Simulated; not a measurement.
## Structure search for Zr2Ti3C5

These are results of DFT PBE, scalar-relativistic, plane waves, PAW, not measurements. Settings: cutoff 420 eV, Γ-centred meshes spaced at most about 0.3 Å⁻¹, and about 0.25 Å⁻¹ or finer for metals (2π included), Gaussian smearing. No spin polarisation.

Energies over the elements count from the elements' standard structures at the same level, with no fitted energy shifts.

Temperature and zero-point effects are left out. Larger cells and other orderings weren't all tried, so the list isn't exhaustive. The k mesh leaves some 4 meV/atom of noise in the energy of each metallic cell. The reference form of C is held partly by dispersion forces, which this level lacks.

Invented guesses were relaxed alike, and ends that match in structure were merged. ΔE counts from the first row. Coordination counts C atoms around Ti and Zr (those within 1.25 times the shortest such distance or 1.15 times the sum of covalent radii, 1.27 where that leaves under three). The ends were matched against large subsets of the Crystallography Open Database and the Materials Project, so a missing match doesn't prove that a structure is unreported.

```json
{"#": "1", "reached from": "Zr and Ti ordered on rock salt sites", "type and space group": "R-3m (No. 166)", "atoms": "10", "Å³/atom": "11.3", "coordination": "Zr 6, Ti 6", "ΔE (meV/atom)": "0", "gap on mesh (eV)": "0.00", "in databases": "no match"}
{"#": "2", "reached from": "Zr and Ti ordered on rock salt sites", "type and space group": "Immm (No. 71)", "atoms": "10", "Å³/atom": "11.4", "coordination": "Zr 6, Ti 6", "ΔE (meV/atom)": "7", "gap on mesh (eV)": "0.00", "in databases": "no match"}
{"#": "3", "reached from": "Zr and Ti ordered on rock salt sites", "type and space group": "I4/mmm (No. 139)", "atoms": "10", "Å³/atom": "11.4", "coordination": "Zr 6, Ti 6", "ΔE (meV/atom)": "14", "gap on mesh (eV)": "0.00", "in databases": "no match"}
```

The lowest: Space group R-3m (No. 166), trigonal, a = 3.184 Å, c = 38.760 Å. Zr is surrounded by 6 C at 2.31 Å, 9 Zr at 3.18–3.34 Å and 3 Ti at 3.20 Å; Ti on a site of symmetry 3m has 6 C at 2.21 Å, 9 Ti at 3.06–3.18 Å and 3 Zr at 3.20 Å; Ti on a site of symmetry -3m has 6 C at 2.21 Å; C on a site of symmetry 3m has 6 Ti at 2.21 Å; around C on a second site of symmetry 3m lie 3 Ti at 2.21 Å and 3 Zr at 2.31 Å; 1 more site not described. Its energy over the elements is −0.78 eV/atom. Whether it is stable depends on the other phases of the system, which aren't compared here. An observed structure of this formula, if there is one, may be missing.

```
Zr Ti C
1.0
     1.59190    0.91908   12.92013
    -1.59190    0.91908   12.92013
     0.00000   -1.83817   12.92013
Zr Ti C
2 3 5
Direct
  0.20258 0.20258 0.20258
  0.79742 0.79742 0.79742
  0.39653 0.39653 0.39653
  0.00000 0.00000 0.00000
  0.60347 0.60347 0.60347
  0.69827 0.69827 0.69827
  0.30173 0.30173 0.30173
  0.90521 0.90521 0.90521
  0.50000 0.50000 0.50000
  0.09479 0.09479 0.09479
```

The second: Space group Immm (No. 71), orthorhombic, a = 3.174 Å, b = 4.516 Å, c = 15.870 Å. Zr is surrounded by 6 C at 2.26–2.34 Å, 6 Ti at 3.13–3.29 Å and 6 Zr at 3.17–3.23 Å; Ti on a site of symmetry mm2 is surrounded by 6 C at 2.20–2.26 Å, 7 Ti at 3.04–3.17 Å and 5 Zr at 3.20–3.29 Å; Ti on a site of symmetry mmm is surrounded by 6 C at 2.18–2.26 Å and 2 Zr at 3.13 Å; C on a site of symmetry mm2 is surrounded by 4 Ti at 2.18–2.26 Å and 2 Zr at 2.28 Å; 2 more sites not described. Counting C atoms around Ti and Zr, the first and the second both have Zr 6, Ti 6. Shaken at random and relaxed again, row 1 came back. Shaken at random and relaxed again, row 3 came back. Cells without such a test can be saddle points. Some types were kept out of the candidates beforehand, so the set may lack a known form.
